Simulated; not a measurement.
## Pressure against volume in AlRu₄

The structure comes from a proposed guess, relaxed at this level; another structure or a mixture of phases may lie lower.

Computed with an electronic-structure code, DFT PBE, scalar-relativistic, plane waves, PAW. Cutoff 420 eV, Γ-centred 12×12×4 mesh (5-atom cell), Gaussian smearing of 0.10 eV, no spin polarisation.

Space group P-3m1 (No. 164). a = 2.750 Å, b = 2.750 Å, c = 10.592 Å, α = 90.00°, β = 90.00°, γ = 120.00°
```
atom  site  symmetry       x       y       z
  Al    1a      -3m. 0.0000  0.0000  0.0000
  Ru    2d       3m. 0.3333  0.6667  0.2000
  Ru    2d       3m. 0.6667  0.3333  0.4019
```

The cell was set to several volumes, with shape and atoms relaxed at each where symmetry leaves them free. Pressure is positive in compression, and energies count from the lowest row. No row has a gap on its mesh.

| row | V (Å³/atom) | P (GPa) | ΔE (meV/atom) |
| --- | --- | --- | --- |
| 1 | 12.211 | 44.45 | 204.4 |
| 2 | 12.628 | 30.33 | 107.8 |
| 3 | 13.044 | ? | ? |
| 4 | 13.460 | 8.44 | 10.6 |
| 5 | 13.877 | 0.01 | 0.0 |
| 6 | 14.293 | -7.06 | 9.5 |
| 7 | 14.709 | -12.99 | 35.9 |
| 8 | 15.264 | -19.40 | 92.5 |

Task: Find B = −V·ΔP/ΔV from rows 4 and 6 and from rows 1 and 2, and from the two its slope B′ and its value B0 at zero pressure.

Result: Rows 4 and 6 give −(13.460 + 14.293)/2 × (-7.06 − (8.44))/(14.293 − 13.460) = 258.2 GPa at a mean pressure of 0.69 GPa. Rows 1 and 2 give −(12.211 + 12.628)/2 × (30.33 − (44.45))/(12.628 − 12.211) = 420.5 GPa at a mean pressure of 37.39 GPa. So B′ = (420.5 − 258.2)/(37.39 − (0.69)) = 4.42 and B0 = 258.2 − 4.42 × (0.69) = 255.2 GPa. A third-order Birch–Murnaghan fit to all the energies gives B0 = 256.4 GPa and B′ = 4.8.

Task: Estimate the pressure and energy of row 3.

Result: From row 5, V0 = 13.877 × (1 + (0.01)/255.2) = 13.878 Å³/atom. Murnaghan's form P = (B0/B′)·[(V0/V)^B′ − 1] gives (255.2/4.42) × [(13.878/13.044)^4.42 − 1] = 18.19 GPa; the computed pressure is 18.45 GPa, so the estimate is off by -0.26 GPa. The work of compression from row 4, with the mean of the two pressures, gives ΔE = 10.6 + (18.19 + 8.44)/2 × (13.460 − 13.044)/160.2 × 1000 = 45.2 meV/atom (1 eV/Å³ = 160.2 GPa); the computed value is 45.0 meV/atom.

All volumes keep the k mesh of the relaxed cell. A later test with randomly moved atoms came back to the same energy, though modes that don't fit the test's cell weren't probed.

Wall-clock times with 5 atoms in the input, where recorded: PBE cell relaxation (2 runs), 11 to 41 s each; PBE fixed-volume relaxation (7 runs), 31 to 49 s each. They ran on one thread of Arm Neoverse V2. Launch command: `dft run input.yaml --threads 1 --pin off --max-ram 2560MiB --backend cpu --events-out ev --progress --plain --runs-dir out`. This isn't a like-for-like benchmark. The hosts were shared, so the times are rough. The program was a development build.
